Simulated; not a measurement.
The elements of this relaxed trial crystal are hidden behind letters.

```
lattice vectors (Å)
   4.8087    0.0000    0.0000
  -2.4044    4.1645    0.0000
   0.0000    0.0000    3.9611
fractional positions
X 0.3006 0.3006 0.0000
X 0.6994 0.0000 0.0000
X 0.0000 0.6994 0.0000
Z 0.3333 0.6667 0.5000
Z 0.6667 0.3333 0.5000
```

The calculation used DFT PBE, scalar-relativistic, plane waves, PAW. Plane waves to 420 eV, a 12×12×10 mesh through Γ for the 5-atom cell and 0.10 eV Gaussian smearing; no spin polarisation.

| Quantity | Value |
| --- | --- |
| Space group | P-62m (No. 189) |
| Conventional cell | a = 4.809 Å, c = 3.961 Å |
| Volume per atom | 15.86 Å³ |
| Density | 9.46 g/cm³ |
| Formation energy | +0.22 eV/atom |
| Gap on the 12×12×10 mesh of the 5-atom cell | 0 eV (a metal) |

Energies are uncorrected and count from the elements' standard states at the same level.

Q: X is a p-block element of period 3 and Z is a d-block element of period 6. Which elements are they?

A: X = Si, Z = W, so the formula is Si3W2. Density times volume gives a mean mass of 9.46 × 15.86/1.6605 = 90.4 u per atom, and this set has 90.4 u. Si is surrounded by 2 Si at 2.50 Å, 4 W at 2.60 Å and 4 Si at 2.92 Å; W has 6 Si at 2.60 Å and 3 W at 2.78 Å. Other sets within the hints have nearly the same mass, so mass alone doesn't settle it; this one was computed.

Spin–orbit coupling, which can matter for W, is left out. A structure relaxed within its symmetry needn't be a true minimum. Another cell of Si3W2 relaxed alike, in P-3m1, lies 35 meV/atom lower, so this cell isn't the stable form at this level.

Wall time of the runs with 5 atoms in the input, where recorded: PBE single point, 3.3 s; PBE cell relaxation (3 runs), 61 s to 1.9 min each. They ran on one thread of Arm Neoverse V2. Launch command: `dft run input.yaml --threads 1 --pin off --max-ram 2560MiB --backend cpu --events-out ev --progress --plain --runs-dir out`. This isn't a like-for-like benchmark. The hosts were shared with other jobs. The program was a development build.
